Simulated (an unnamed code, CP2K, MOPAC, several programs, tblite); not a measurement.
Energy against volume for an ordered 4-atom cell of ZnSnP2 on the wurtzite lattice (P3m1), at fixed shape and fractional coordinates, computed by several methods (PBE and r2SCAN, where shown, with plane waves in the unnamed code); the cell shown is that of r2SCAN. With free coordinates or axes held, a curve is too stiff, and on another method's shape its minimum isn't the method's own volume. The symmetry is P3m1 (No. 156, trigonal); conventional cell a = 3.989 Å, c = 6.586 Å, 22.69 Å³ an atom. Zn is surrounded by 4 P at 2.36–2.49 Å; Sn is surrounded by 4 P at 2.46–2.57 Å; P is surrounded by 1 Zn at 2.49 Å and 3 Sn at 2.57 Å; P is surrounded by 3 Zn at 2.36 Å and 1 Sn at 2.46 Å. Spin-unpolarised throughout. Whether this structure exists isn't addressed. Energies count from each curve's lowest point; fits are third-order Birch-Murnaghan.

```
CELL_PARAMETERS angstrom
3.98876 0.00000 0.00000
-1.99438 3.45436 0.00000
0.00000 0.00000 6.58603
ATOMIC_POSITIONS crystal
Zn 0.33333 0.66667 0.97443
Sn 0.66667 0.33333 0.52431
P 0.33333 0.66667 0.35279
P 0.66667 0.33333 0.89847
```

Question: r2SCAN, on the shape of its own relaxed cell, gives
```tsv
V (Å³/atom)	E (meV/atom)
21.325	20.67
22.006	4.84
22.687	0.00
23.367	4.35
24.048	16.58
```
What equilibrium volume and bulk modulus follow?

Answer: V₀ = 22.69 Å³ an atom and B₀ = 72 GPa.

PBE, on the shape of its own relaxed cell:
```
V (Å³/atom)  E (meV/atom)
     21.904         19.63
     22.603          4.78
     23.302          0.00
     24.002          3.76
     24.701         14.73
```
V₀ = 23.33 Å³ an atom and B₀ = 65 GPa.

Question: GFN1-xTB (tblite), on the shape of the cell shown, as a cluster of 72 atoms at the zone centre, gives
```
V (Å³/atom)  E (meV/atom)
     19.964        182.52
     21.325         77.11
     22.687         18.52
     24.048          0.00
     25.409         11.48
```
What equilibrium volume and bulk modulus follow?

Answer: V₀ = 24.16 Å³ an atom and B₀ = 64 GPa.

PM7 (MOPAC), on the shape of the cell shown, as a cluster of 72 atoms at the zone centre:
```tsv
V (Å³/atom)	E (meV/atom)
19.964	372.93
21.325	161.77
22.687	43.20
24.048	0.00
25.409	21.29
```
V₀ = 24.24 Å³ an atom and B₀ = 129 GPa.

Question: PBE/SZV (CP2K), on the shape of the cell shown, gives
```
V (Å³/atom)  E (meV/atom)
     19.964        270.67
     21.325        124.56
     22.687         40.70
     24.048          2.58
     25.409          0.00
```
What equilibrium volume and bulk modulus follow?

Answer: V₀ = 24.84 Å³ an atom and B₀ = 64 GPa. The lowest point lies at an end of the range, so the fit is barely bracketed.

Wall times, where recorded: PBE single point in the unnamed code (5 runs, 4 atoms), 2.9 to 3 s each on 2 threads; r2SCAN single point in the unnamed code (5 runs, 4 atoms), 7.1 to 8.2 s each on 2 threads. They ran on Arm Neoverse N1 or Arm Neoverse V1. The hosts were shared with other jobs. The unnamed code was a development build.
